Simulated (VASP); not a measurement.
Input of a VASP 6.6.1 run:

Contents of POSCAR:

```
HRh
1.0
    0.0000000000      2.0755300000      2.0755300000
    2.0755300000      0.0000000000      2.0755300000
    2.0755300000      2.0755300000      0.0000000000
H Rh
1 1
Direct
    0.0000000000      0.0000000000      0.0000000000
    0.7500000000      0.7500000000      0.7500000000
```

Contents of INCAR.step1:

```
SYSTEM = HRh
PREC = Accurate
ENCUT = 520
EDIFF = 1E-5
ISMEAR = -1
SIGMA = 0.05
LREAL = .False.
LASPH = .True.
NELM = 60
ALGO = Normal
ISIF = 2
LWAVE = .True.
LCHARG = .False.
NBANDS = 15
GGA = PE
```

The input INCAR.step2:

```
SYSTEM = HRh
PREC = Accurate
ENCUT = 520
EDIFF = 1E-7
ISMEAR = -1
SIGMA = 0.05
LREAL = .False.
LASPH = .True.
NELM = 60
ALGO = Normal
ISIF = 2
LWAVE = .False.
LCHARG = .False.
GGA = PE
LHFCALC = .True.
AEXX = 0.05
PRECFOCK = Fast
HFRCUT = -1
NBANDS = 15
ISTART = 1
```

Contents of KPOINTS:

```
regular mesh
0
Gamma
  6 6 6
  0 0 0
```

Potentials or basis: VASP PAW PBE potentials, release 64 (H, Rh_pv).

The run is started by

```sh
$ cat potpaw_PBE.64/H/POTCAR potpaw_PBE.64/Rh_pv/POTCAR > POTCAR
$ cp INCAR.step1 INCAR
$ mpirun -np 1 vasp_std > vasp.out
$ cp INCAR.step2 INCAR
$ mpirun -np 1 vasp_std > vasp.out
```

Task: What does it give for the band gap on the k mesh?

Result: None (metal or under the smearing width).

Task: Estimate the pressure.

Result: -3.9 GPa.

Caveat: the k mesh is coarse (spacing up to 0.44 Å⁻¹), so the values aren't converged, least of all with exact exchange; the PAW data sets were made with another functional, which shifts forces and pressure a little.

The PBE0(alpha) single point behind this (2 atoms in its input) took 6.2 min of wall time on one MPI rank of Intel Xeon Platinum 8488C (Sapphire Rapids). The host was shared with other jobs.
